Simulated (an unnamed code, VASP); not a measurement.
**Two plane-wave programs on H4O**

```
H O
1.0
     5.82848    0.00000    0.00000
     0.00000    5.82848    0.00000
     0.00000    0.00000    5.82848
H O
12 3
Direct
  0.41461 0.54607 0.73714
  0.28572 0.54089 0.73630
  0.48769 0.63876 0.25004
  0.61709 0.64463 0.25404
  0.17159 0.08993 0.92704
  0.18246 0.09022 0.79826
  0.18006 0.26381 0.33514
  0.36947 0.08343 0.34040
  0.00028 0.61023 0.08812
  0.08812 0.78314 0.26678
  0.89535 0.58293 0.60580
  0.84741 0.36917 0.74531
  0.20813 0.10375 0.36968
  0.04436 0.62396 0.24797
  0.85030 0.53406 0.75835
```

Alike in both runs: functional r2SCAN; k mesh 1 × 1 × 1; occupations fermi-dirac, width 0.02 eV; no spin polarisation.

The unnamed code relaxed the structure, and its values are those at the end. VASP's run is a single point on that final structure, the one shown.

```csv
,VASP,unnamed code
version,VASP 6.6.1,unnamed code
potentials or method,"VASP PAW PBE potentials, release 64 (H, O)","scalar-relativistic, plane waves, PAW"
plane-wave cutoff (eV),520,500
valence electrons in the cell,30,30
```

VASP gave:

- rms of the force components (eV/Å): 0.061

Task: Which values does the unnamed code return?

Result: rms of the force components (eV/Å): 0.042.

The functional is the same, so the differences come from potentials, cutoffs and numerics.

Caveats: the PAW data sets were made with another functional, which shifts forces and pressure a little (VASP). r2SCAN opens gaps a little over a GGA but as a rule still falls short of measured ones.

Run times:

- unnamed code: 55 s of wall time on 1 thread of an Intel Xeon 6975P-C (Granite Rapids), started by `dft run input.yaml --threads 1 --pin off --max-ram 3072MiB --backend cpu --events-out ev --progress --plain --runs-dir out`.

Each time is that of a single run on a shared host, so it is rough. The unnamed code's time covers its whole relaxation, of 14 steps. The unnamed code was a development build.
